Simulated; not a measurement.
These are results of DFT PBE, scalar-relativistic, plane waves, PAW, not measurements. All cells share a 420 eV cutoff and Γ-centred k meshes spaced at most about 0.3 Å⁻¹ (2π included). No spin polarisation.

Temperature and zero-point effects are left out.

Compare these two cells of Sn2GeO3, each relaxed at this level.

A.

```yaml
crystal:
  lattice:
    - [3.49530, 0.00000, 0.00000]
    - [0.00000, 14.87424, 0.00000]
    - [0.00000, 0.00000, 4.19135]
  atoms:
    - { symbol: Sn, position: [0.50000, 0.09677, 0.00689] }
    - { symbol: Sn, position: [0.00000, 0.25284, 0.50784] }
    - { symbol: Sn, position: [0.00000, 0.90323, 0.50689] }
    - { symbol: Sn, position: [0.50000, 0.74716, 0.00784] }
    - { symbol: Ge, position: [0.50000, 0.43222, 0.92737] }
    - { symbol: Ge, position: [0.00000, 0.56778, 0.42737] }
    - { symbol: O, position: [0.50000, 0.16328, 0.50683] }
    - { symbol: O, position: [0.00000, 0.18621, 0.00642] }
    - { symbol: O, position: [0.50000, 0.50090, 0.54463] }
    - { symbol: O, position: [0.00000, 0.49910, 0.04463] }
    - { symbol: O, position: [0.00000, 0.83672, 0.00683] }
    - { symbol: O, position: [0.50000, 0.81379, 0.50642] }
```

B.

```yaml
crystal:
  lattice:
    - [3.53242, 0.00000, 0.00000]
    - [0.00000, 14.87057, 0.00000]
    - [0.00000, 0.00000, 4.13422]
  atoms:
    - { symbol: Sn, position: [0.00000, 0.92153, 0.47703] }
    - { symbol: Sn, position: [0.00000, 0.59371, 0.51836] }
    - { symbol: Sn, position: [0.50000, 0.07847, 0.97703] }
    - { symbol: Sn, position: [0.50000, 0.40630, 0.01835] }
    - { symbol: Ge, position: [0.00000, 0.26082, 0.55823] }
    - { symbol: Ge, position: [0.50000, 0.73918, 0.05823] }
    - { symbol: O, position: [0.00000, 0.32125, 0.97288] }
    - { symbol: O, position: [0.00000, 0.99002, 0.97822] }
    - { symbol: O, position: [0.00000, 0.66565, 0.99527] }
    - { symbol: O, position: [0.50000, 0.33435, 0.49527] }
    - { symbol: O, position: [0.50000, 0.00998, 0.47822] }
    - { symbol: O, position: [0.50000, 0.67875, 0.47288] }
```

Problem. Which arrangement of the elements on these sites is preferred, and by what margin?

Solution. A is lower, by 8 meV/atom. The two share one framework of sites and differ in which element sits where. A has space group Pmn2_1 (No. 31), 18.2 Å³/atom and a gap of 0.95 eV on its mesh; B has space group Pmn2_1 (No. 31), 18.1 Å³/atom and a gap of 0.96 eV. Counting O atoms around Ge and Sn (those within 1.25 times the shortest such distance or 1.15 times the sum of covalent radii), A and B both have Sn 4, Ge 3. Origin: A and B, each invented, then shaken at random and relaxed again.

Weakly bound directions are ill-defined at this level, which has no dispersion term (Pmn2_1 at 18.2 Å³/atom, Pmn2_1 at 18.1 Å³/atom), and this can change margins and order among such cells. Kohn–Sham gaps at this level usually fall short of measured ones.
